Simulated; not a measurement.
All numbers below come from DFT PBE, scalar-relativistic, plane waves, PAW. All cells share a 420 eV cutoff and Γ-centred k meshes spaced at most about 0.3 Å⁻¹ (about 0.25 or finer for metals, 2π included). No spin polarisation.

Each guess is relaxed in cell and atoms at zero pressure, on a coarse mesh first where it starts far from rest and then on a converged one. The steps can't lower the symmetry of the start, but it can rise. Energies are static (0 K, no zero-point motion).

Two unrelaxed guesses for Hf2ZrC3:

Guess 1.

```
Zr Hf C
1.0
     4.41495    0.00000    0.00000
    -2.20748    3.82346    0.00000
     0.00000    0.00000    6.13587
Zr Hf C
1 2 3
Cartesian
  0.0000 2.5490 3.0679
  0.0000 0.0000 0.0000
  0.0000 0.0000 3.0679
  0.0000 2.5490 4.9343
  0.0000 2.5490 1.2015
  2.2075 1.2745 3.0679
```

Guess 2.

```
Zr Hf C
1.0
     4.70194    0.00000    0.00000
     0.00000    4.70194    0.00000
     0.00000    0.00000    4.96540
Zr Hf C
1 2 3
Direct
  0.50000 0.50000 0.00000
  0.00000 0.50000 0.00000
  0.50000 0.00000 0.00000
  0.00000 0.00000 0.00000
  0.50000 0.50000 0.50000
  0.00000 0.00000 0.50000
```

**Question.** Which guess leads to the lower structure, and by how much?

**Answer.** Guess 1 ends lower, by 1.28 eV/atom. Guess 1: P-6m2 at 17.3 Å³/atom → P-6m2 at 15.6 Å³/atom; Guess 2: P4/mmm at 18.3 Å³/atom → P4/mmm at 17.0 Å³/atom. Counting C atoms around Hf and Zr (those within 1.25 times the shortest such distance or 1.15 times the sum of covalent radii, 1.27 where that leaves under three; a slash parts the counts of unlike sites), the end of guess 1 has Hf 3/6, Zr 5 and the end of guess 2 has Hf 2, Zr 2. The end of guess 1 holds C–C pairs (shortest 1.34 Å); in the end of guess 2 the shortest C–C distance is 1.97 Å. End of guess 1. Conventional cell: a = 4.291 Å, c = 5.884 Å. Zr is surrounded by 2 C at 2.27 Å, 3 Hf at 2.48 Å, 3 C at 2.48 Å, 2 C at 3.61 Å and 6 Hf at 3.85 Å; Hf on its first site is surrounded by 6 C at 2.57 Å, 2 Hf at 2.94 Å, 6 C at 3.85 Å and 6 Zr at 3.85 Å; C on a site of symmetry 3m has 1 C at 1.34 Å, 1 Zr at 2.27 Å and 3 Hf at 2.57 Å; 2 more sites not described. End of guess 2. Conventional cell: a = 5.091 Å, c = 3.945 Å. Around Zr lie 2 C at 1.97 Å and 4 Hf at 2.55 Å; Hf is surrounded by 2 C at 2.55 Å and 2 Zr at 2.55 Å; around C on its first site lie 2 C at 1.97 Å and 4 Hf at 2.55 Å; 2 more sites not described.

Ends held by symmetry can be saddle points. Neither end is the lowest form computed: that has Zr and Hf ordered on rock salt sites, space group P-3m1 (No. 164) and lies 1.88 eV/atom below the better end. Even the lowest of the cells shown lies +0.98 eV/atom against the elements. Spin–orbit coupling, which can matter for Hf, is left out. Some types were kept out of the candidates beforehand, so the set may lack a known form.
